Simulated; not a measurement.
Computed with DFT PBE, scalar-relativistic, plane waves, PAW. Settings: cutoff 420 eV, Γ-centred meshes spaced at most about 0.3 Å⁻¹, and about 0.25 Å⁻¹ or finer for metals (2π included), Gaussian smearing. Collinear spin in cells that started with moments and kept them past the coarse steps, no spin elsewhere.

These are static total energies at zero pressure.

Two relaxed structures of Al₃VN₄:

A. (no spin)

```
CELL_PARAMETERS angstrom
2.81617 0.00000 0.00000
-1.40808 2.43887 0.00000
0.00000 0.00000 10.34848
ATOMIC_POSITIONS crystal
Al 0.66667 0.33333 0.00000
Al 0.66667 0.33333 0.24925
Al 0.66667 0.33333 0.75075
V 0.66667 0.33333 0.50000
N 0.33333 0.66667 0.12481
N 0.33333 0.66667 0.37320
N 0.33333 0.66667 0.62680
N 0.33333 0.66667 0.87519
```

B. (site moments V 1.3 μB)

```
CELL_PARAMETERS angstrom
2.91197 -4.13751 0.00000
2.91197 4.13751 0.00000
0.00000 0.00000 2.87814
ATOMIC_POSITIONS crystal
Al 0.00000 0.50000 0.50000
Al 0.50000 0.00000 0.50000
Al 0.50000 0.50000 0.00000
V 0.00000 0.00000 0.00000
N 0.74524 0.25476 0.00000
N 0.74148 0.74148 0.50000
N 0.25852 0.25852 0.50000
N 0.25476 0.74524 0.00000
```

Task: Which form is favoured at zero pressure, and by what margin per atom?

Result: B is lower, by 0.34 eV/atom. A has Al and V ordered on tungsten carbide sites, space group P-6m2 (No. 187), 8.9 Å³/atom and a gap of 0.12 eV on its mesh; B has Al and V ordered on rock salt sites, space group Cmmm (No. 65), 8.7 Å³/atom and no gap. Their magnetic states differ too, which can make part of the margin. In A, around Al on a site of symmetry -6m2 lie 6 N at 2.08 Å; around V lie 6 N at 2.09 Å and 2 Al at 2.59 Å; around N on its first site lie 6 Al at 2.07–2.08 Å; 2 more sites not described. In B, around Al on a site of symmetry 2/m lie 6 N at 2.05–2.07 Å, 8 Al at 2.88–2.91 Å and 4 V at 2.91 Å; around V lie 6 N at 2.08–2.11 Å, 2 V at 2.88 Å and 10 Al at 2.91 Å; N on a site of symmetry m2m has 5 Al at 2.03–2.05 Å and 1 V at 2.11 Å; 2 more sites not described. Both come from invented guesses.

Kohn–Sham gaps at this level usually fall short of measured ones. Another magnetic order may lie lower. Trial moments died out on the coarse mesh in P-6m2; another magnetic start might hold. With atoms moved at random, Cmmm came back. Other cells relaxed within their symmetry can be saddle points.

Wall-clock times with 8 atoms in the input, where recorded: PBE single point, 20 s; PBE cell relaxation (2 runs), 50 s to 3.9 min each. They ran on one thread of Arm Neoverse V1. Launch command: `dft run input.yaml --threads 1 --pin off --max-ram 2560MiB --backend cpu --events-out ev --progress --plain --runs-dir out`. The times give a sense of scale, and aren't a controlled comparison. The hosts were shared with other jobs. The program was a development build.
